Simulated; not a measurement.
Theory: DFT PBE, scalar-relativistic, plane waves, PAW. All cells share a 420 eV cutoff and Γ-centred k meshes spaced at most about 0.3 Å⁻¹ (about 0.25 or finer for metals, 2π included). No spin polarisation.

These are static total energies at zero pressure.

Problem. Order these relaxed structures of Ta2SN4 by energy, lowest first, with the energy over the lowest of them.
A.

Space group P-1 (No. 2). a = 3.201 Å, b = 5.334 Å, c = 5.545 Å, α = 97.21°, β = 105.77°, γ = 92.97°
```csv
atom,site,symmetry,x,y,z
Ta,1a,-1,0.0000,0.0000,0.0000
Ta,1e,-1,0.5000,0.5000,0.0000
S,1f,-1,0.5000,0.0000,0.5000
N,2i,1,0.4003,0.8105,0.7931
N,2i,1,0.8834,0.3042,0.7988
```

B.

Space group Cm (No. 8). a = 6.441 Å, b = 7.200 Å, c = 6.081 Å, α = 90.00°, β = 105.35°, γ = 90.00°
| atom | site | symmetry | x | y | z |
| --- | --- | --- | --- | --- | --- |
| Ta | 4b | 1 | 0.5249 | 0.2499 | 0.5283 |
| S | 2a | m | 0.8573 | 0.0000 | 0.8568 |
| N | 4b | 1 | 0.7320 | 0.7384 | 0.3572 |
| N | 2a | m | 0.0361 | 0.0000 | 0.6861 |
| N | 2a | m | 0.5928 | 0.0000 | 0.6861 |

C.

Space group P2/m (No. 10). a = 5.497 Å, b = 3.090 Å, c = 6.256 Å, α = 90.00°, β = 105.08°, γ = 90.00°
```csv
atom,site,symmetry,x,y,z
Ta,1g,2/m,0.5000,0.0000,0.5000
Ta,1f,2/m,0.0000,0.5000,0.5000
S,1a,2/m,0.0000,0.0000,0.0000
N,2n,m,0.6284,0.5000,0.3400
N,2m,m,0.8951,0.0000,0.6938
```

D.

Space group P1 (No. 1). a = 4.825 Å, b = 4.829 Å, c = 5.748 Å, α = 100.87°, β = 100.57°, γ = 96.12°
```tsv
atom	site	symmetry	x	y	z
Ta	1a	1	0.2575	0.7762	0.5272
Ta	1a	1	0.7719	0.2914	0.5255
S	1a	1	0.9135	0.8017	0.8585
N	1a	1	0.9859	0.4673	0.3313
N	1a	1	0.0233	0.0438	0.6986
N	1a	1	0.4561	0.0092	0.3598
N	1a	1	0.5918	0.6103	0.6991
```

Solution. D (0 meV/atom), B (37 meV/atom), C (106 meV/atom), A (182 meV/atom). Counting N atoms around S and Ta (those within 1.25 times the shortest such distance or 1.15 times the sum of covalent radii; the shortest distance is added where it is long for a bond): D has Ta 4, S 2; B has Ta 4, S 2; C has Ta 6, S 2; A has Ta 6, S 4 from 2.1 Å. Origin: A, B and C, invented; D, invented, then shaken at random and relaxed again.

No dispersion correction is applied, so the spacing and binding between layers, chains or molecules are poorly described (P1, Cm), and this can change margins and order among such cells. These runs have no spin–orbit coupling, which can matter for Ta. Cells relaxed within their symmetry can be saddle points. Some structure types and database cells were kept out of the candidates from the start, so a known form may be missing.
